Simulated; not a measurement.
# Charge transition levels of H started midway between two neighbours in zincblende GaAs

Supercell of 65 atoms (a = 11.320 Å, b = 11.320 Å, c = 11.320 Å, α = 90.00°, β = 90.00°, γ = 90.00°), the single k point (¼, ¼, ¼) without its symmetry partners, the program with PAW and plane waves, without spin–orbit coupling. Each charge state was relaxed with PBEsol; other functionals are single points on PBEsol atoms; where several starts ran, each row takes the lowest. The valence top and gap of the host come from its small cell on a dense mesh, with the band extrema sought between the mesh points, lined up by the mean potential. Energies hold the monopole and alignment terms (assumed dielectric constant 12.9) and put the Fermi level at the host's valence top.

PBEsol (host gap 0.42 eV):

```tsv
charge	energy less that of q = +1 (eV)	moment (μB)	nearest atoms to the placed atom or the middle of the vacant sites (Å)
+1	0.000	0 (no spin)	As 1.56, Ga 1.81, Ga 3.15, Ga 3.16
0*	0.817	0.8	As 1.59, Ga 1.81, Ga 3.14, Ga 3.14
−1*	1.792	0 (no spin)	Ga 1.56, As 2.17, Ga 2.99, Ga 2.99
```

(1) Where do the PBEsol transition levels lie? A level (q/q′) is [E(q′) − E(q)]/(q − q′).

r²SCAN (host gap 0.99 eV):

```csv
charge,energy less that of q = +1 (eV),moment (μB),nearest atoms to the placed atom or the middle of the vacant sites (Å)
+1,0.000,0 (no spin),"As 1.56, Ga 1.81, Ga 3.15, Ga 3.16"
0*,1.229,1.0,"As 1.59, Ga 1.81, Ga 3.14, Ga 3.14"
−1*,2.662,0 (no spin),"As 1.68, Ga 1.72, Ga 3.08, Ga 3.08"
```

(2) Where do the r²SCAN transition levels lie? A level (q/q′) is [E(q′) − E(q)]/(q − q′).

* the charge sits partly or wholly in a band of the host, so this cell can't place a level with this state, and a match or miss with it says little.

A level within a few tenths of an eV of an edge may be shallow, or near the edge only because that functional's gap is too small. A cell of this size at one k point can't place a shallow carrier.

Each state relaxed from few starts and may have missed a lower structure; the structure can change with the charge, also beyond the atoms listed.

By PBEsol the host's top filled band at this k point lies 0.24 eV below the valence top and its lowest empty band 0.61 eV above the conduction edge. By r²SCAN the host's top filled band at this k point lies 0.25 eV below the valence top and its lowest empty band 0.50 eV above the conduction edge. A charge in those bands shifts the levels by as much, and the point-charge term doesn't apply to it.

A level outside the gap means that one of its two charge states isn't stable for a Fermi level in the gap, in this cell.

Answers

(1) Among the charges computed, from the valence top: (+1/0) at 0.82 eV (with a starred state), above the gap; (0/−1) at 0.97 eV (with a starred state), above the gap.

(2) Among the charges computed, from the valence top: (+1/0) at 1.23 eV (with a starred state), above the gap; (0/−1) at 1.43 eV (with a starred state), above the gap.

In the positive state, hydrogen sits closer to As (1.56 Å) than to Ga (1.81 Å). The first distance is that of an ordinary As–H bond, while the second is long for Ga–H and indicates a weaker, bridging contact. This fits a proton inserted into the electron-rich Ga–As bond, whose electron pair lies mostly on the more electronegative As. The neutral state keeps nearly the same distances, as expected if the added electron hardly occupies a local H-derived orbital.

For the negative state, PBEsol favours a short Ga–H contact and r²SCAN a more evenly shared bridge, so a hydride bound to Ga isn't established.

Hydrogen in GaAs is known to be amphoteric, compensating acceptors as a proton and donors as a hydride. The absence of any computed level in the gap says little about this, because in the neutral and negative states the charge sits partly or wholly in a host band, so this cell can't place the levels. The starts between two neighbours also didn't lead to the open interstitial site near Ga, where the hydride is favoured, so a lower negative state may have been missed. The results therefore support a bonding picture for the proton, but not purely donor behaviour of hydrogen.

Timing: 14 of the runs behind this (inputs of 2 to 65 atoms) took 1.5 to 24 s of wall time each (median 8.7 s), on 2 to 11 threads of AMD EPYC 7R13 or Arm Neoverse V2 (where recorded), plus one NVIDIA GB300 or H100 GPU for 10 of the runs. Of these: PBEsol single point (4 runs, 2 to 4 atoms), 1.5 to 8.4 s each on 2 to 8 threads, plus one NVIDIA GB300 GPU for 2 of the runs; r2SCAN single point (7 runs, 2 to 65 atoms), 1.7 to 17 s each on 2 to 8 threads, plus one NVIDIA GB300 GPU for 5 of the runs; PBEsol relaxation (2 runs, 65 atoms), 17 to 24 s each on one NVIDIA H100 GPU, with 11 threads. Launch command of the longest: `dft run in.yaml --threads 11 --pin off --max-ram 161500MiB --runs-dir r --events-out ev --progress --plain --backend cuda --devices 0, --max-vram 75GiB`. Each time covers all that its run computed. Some machines were shared with other jobs. The program was a development build.
